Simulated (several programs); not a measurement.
**Many methods on one cell: ScAs (honeycomb monolayer)**

A free-standing honeycomb monolayer of ScAs, relaxed with r2SCAN in the unnamed code, was computed with several methods. In-plane lattice: a = 4.417 Å, b = 4.417 Å, γ = 120.0°; thickness between the outer nuclei 0.00 Å. Sc has 3 As at 2.55 Å; As has 3 Sc at 2.55 Å. Values at 0 K without nuclear motion; spin polarisation is off, and the phase may be a hypothetical one.

```cif
data_structure
_symmetry_space_group_name_H-M 'P 1'
_symmetry_Int_Tables_number 1
_cell_length_a 4.4167
_cell_length_b 4.4167
_cell_length_c 24.6000
_cell_angle_alpha 90.000
_cell_angle_beta 90.000
_cell_angle_gamma 120.000
_cell_volume 415.59
loop_
_atom_site_label
_atom_site_type_symbol
_atom_site_fract_x
_atom_site_fract_y
_atom_site_fract_z
_atom_site_occupancy
Sc1 Sc 0.33333 0.66667 0.33331 1
As1 As 0.66667 0.33333 0.33336 1
```
Periodic in the plane only; c spans the vacuum.

Gaps and times are for a single point on this cell. Times are rough, from shared hosts (AMD EPYC 7R13 Processor; Arm Neoverse V1; NVIDIA H100 80GB HBM3), and each method has its own mesh and cell size. A dagger marks a closed or tiny gap in a crystal that DFT finds insulating: a failure of the method or a wrong SCF state. PM6 (MOPAC), PM7 (MOPAC), GFN1-xTB (tblite), GFN2-xTB (tblite) treat a cluster of cells at its zone centre, which samples few k points: where these miss a band edge, the gap comes out too large for that reason alone. Gaps from k meshes are read at a limited set of points (mesh, symmetry points, PBE's band edges), so each method's own least gap may be somewhat smaller. xTB and the PM methods were fitted mostly to molecules, and can miss a solid's gap by electronvolts. Minimal bases can be far off for gaps. Times of the plane-wave ladder aren't listed, since it ran on unlike processors and cards. GLLB-SC's gap includes the derivative discontinuity. d marks a direct gap, i an indirect one (no mark: not told apart).

```tsv
method	kind	gap (eV)	atoms computed	processor time
GFN1-xTB (tblite)	tight binding	0.06†	cluster	–
GFN2-xTB (tblite)	tight binding	1.65	cluster	–
PM6 (MOPAC)	semi-empirical	3.83	cluster	–
light PBE (260 eV and a coarse mesh)	light plane-wave	1.83 i	2	4 s
LDA	semilocal	1.71 i	2	–
PBE+SOC	semilocal	1.81 i	2	–
PM7 (MOPAC)	semi-empirical	5.96	cluster	–
PBE	semilocal	1.83 i	2	–
PBE/single zeta (GPAW)	small basis	1.85 i	2	–
r2SCAN	semilocal	2.14 i	2	–
HSE06	hybrid	2.66 d	2	–
PBE0	hybrid	3.38 d	2	–
r2SCANh	hybrid	2.71 i	2	–
HSE06+SOC	hybrid	2.62 i	2	–
Hartree-Fock	exact exchange	7.40 i	2	–
GLLB-SC (GPAW)	model potential	3.33	2	–
```

Against HSE06 (2.66 eV) and with closed or daggered gaps left aside, the nearest gap at the points sampled is that of HSE06+SOC (-0.04 eV) and the farthest that of Hartree-Fock (+4.74 eV). HSE06 is only a yardstick of convenience, and nearness to it can be luck.

Only the rows marked +SOC include spin-orbit coupling.
